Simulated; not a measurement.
input.yaml

```yaml
crystal:
  lattice:
    - [0.0, 3.4115197309, 3.4115197309]
    - [3.4115197309, 0.0, 3.4115197309]
    - [3.4115197309, 3.4115197309, 0.0]
  atoms:
    - { symbol: Sb, position: [0.125, 0.125, 0.125] }
    - { symbol: Sb, position: [0.875, 0.875, 0.875] }
hamiltonian:
  xc: lda
  pseudopotentials:
    kind: paw
    paw:
      Sb: "pseudopotentials/Sb.paw"
basis:
  ecutwfc: 420
  fft_grid_basis: typed
kpoints:
  mp_grid: { grid: [13, 13, 13], shift: [0, 0, 0] }
magnetization:
  spin_polarized: false
scf:
  occupations: { method: fermi_dirac, width: 0.1 }
```

Terminal output

```
Warning: the record states the generating functional pbe (its physics header spells it `PBE`), which answers neither for hamiltonian.xc's functional nor for the lda family's — results may be inconsistent (PPs are generated against a specific XC)
Engine: dft, aarch64-unknown-linux-gnu
Pseudopotentials: kind: paw
Pseudopotential: Sb, paw, valence charge 15, recommended cutoff 420 eV (normal) 
Functional definition: SPW92
  exchange = slater_x
  correlation = pw_c
Crystal: 2 atoms, lattice volume = 79.410 Å³
Basis set: ecut = 420 eV, 1471 PW (Γ)
Bands: 19, of which v1, the nominal top of the filled ones, is band 15 counted from 1 (14 counted from 0)
Symmetry: 48 space group operations
Space group: Fd-3m (ITA 227), of the structure as read, at distance tolerance 4.3e-5 Å
k-points: 84 of 2197
Non-local potential: Sb, projectors of the file, l = 0: 2, l = 1: 2, l = 2: 2, l = 3: 2
PAW form: soft (Blöchl's): semilocal exchange-correlation on the pseudo side does not see the compensation charge
PAW frozen core: Sb, regenerated for the run's functional, and the local potential with it (the file was generated under x = pbe(κ = 0.804, μ = 0.2195149727645171), c = pbe(β = 0.06672455060314922))
PAW one-centre angular grid: Sb, 590 points (default); XC on 64 Gauss nodes
Initial density: superposition of atomic densities (neutral atoms: chi_scale 0, normalization atom), corrected by the library's trained network
Initial wavefunctions: pseudopotential atomic-orbital guess
Functional: x = slater, c = lda
SCF iter   1: F=—  HF=-12670.844081 eV  |F-HF|=—  |Δ(HF+E_count)|=         —  Δρ=5.49e-3  dr2=9.18e-3  ethr=1.77e-3  ⟨swp⟩=6.2  Hψ=8458  notcnv=0
SCF iter   2: F=—  HF=-12670.839792 eV  |F-HF|=—  |Δ(HF+E_count)|=   4.29e-3  Δρ=2.93e-3  dr2=2.85e-3  ethr=3.06e-5  ⟨swp⟩=1.8  Hψ=2619  notcnv=0
SCF iter   3: F=—  HF=-12670.838825 eV  |F-HF|=—  |Δ(HF+E_count)|=   9.67e-4  Δρ=3.17e-4  dr2=1.40e-4  ethr=9.51e-6  ⟨swp⟩=2.0  Hψ=2510  notcnv=0
SCF iter   4: F=—  HF=-12670.838777 eV  |F-HF|=—  |Δ(HF+E_count)|=   4.82e-5  Δρ=2.17e-4  dr2=1.93e-5  ethr=4.66e-7  ⟨swp⟩=2.0  Hψ=2871  notcnv=0
SCF iter   5: F=—  HF=-12670.838764 eV  |F-HF|=—  |Δ(HF+E_count)|=   1.34e-5  Δρ=3.74e-5  dr2=2.94e-6  ethr=6.42e-8  ⟨swp⟩=2.0  Hψ=2869  notcnv=0
SCF iter   6: F=—  HF=-12670.838763 eV  |F-HF|=—  |Δ(HF+E_count)|=   8.35e-7  Δρ=1.40e-5  dr2=3.09e-7  ethr=9.81e-9  ⟨swp⟩=3.0  Hψ=3044  notcnv=0
SCF iter   7: F=-12670.838763 eV  HF=-12670.838763 eV  |F-HF|=7.19e-9  |Δ(HF+E_count)|=   2.56e-8  Δρ=6.42e-6  dr2=2.84e-8  ethr=3.33e-10  ⟨swp⟩=2.9  Hψ=3331  notcnv=0
SCF 1 converged in 7 iterations: F = -12670.838763 eV  dr2 = 2.84e-8
SCF converged after 7 iterations
Free energy (F): -12670.838763 eV
Harris-Foulkes:  -12670.838763 eV  (|F-HF|=7.19e-9)
Internal energy: -12670.804557 eV  (E = F + TS)
E sigma→0 (E₀):  -12670.821660 eV
Entropy (-TS):   -0.034206 eV (-17.103 meV/atom)
Fermi energy:    6.329690 eV
--- Per-component energies (eV) ---
  E_band       = -443.420656
  E_kinetic    = 415.834006
  E_local      = -3860.145075  (includes V_loc(G=0)·N_el)
  E_nonlocal   = 731.533009
  E_hartree    = 1725.289611
  E_xc         = -274.945243
  E_vxc        = -193.526655  (∫ρ·V_xc dr)
  E_paw        = -8851.567501  (= ΣΔE_a)
  E_vpaw       = -987.700500  (= ΣTr[D̂ρ^β])
  E_aug_tail   = -0.000004  (compensation charges beyond the density's cutoff)
  E_ewald      = -2557.921007
  E_core_change = 1.117647  (= ΣΔE_core)
  E_smearing   = -0.034206  (= −TS)
  E_closure    = 0.000000  (closes the sum)
  Σ components = -12670.838763   (vs F -12670.838763, Δ=0.00e0)
```

Command:

```sh
dft run input.yaml --threads 2 --pin off --max-ram 5120MiB --backend cpu --events-out ev --progress --plain --runs-dir out
```

On 2 threads of Arm Neoverse V2 (shared host) this took about 2.5 s of wall time and 4.9 s of CPU time.
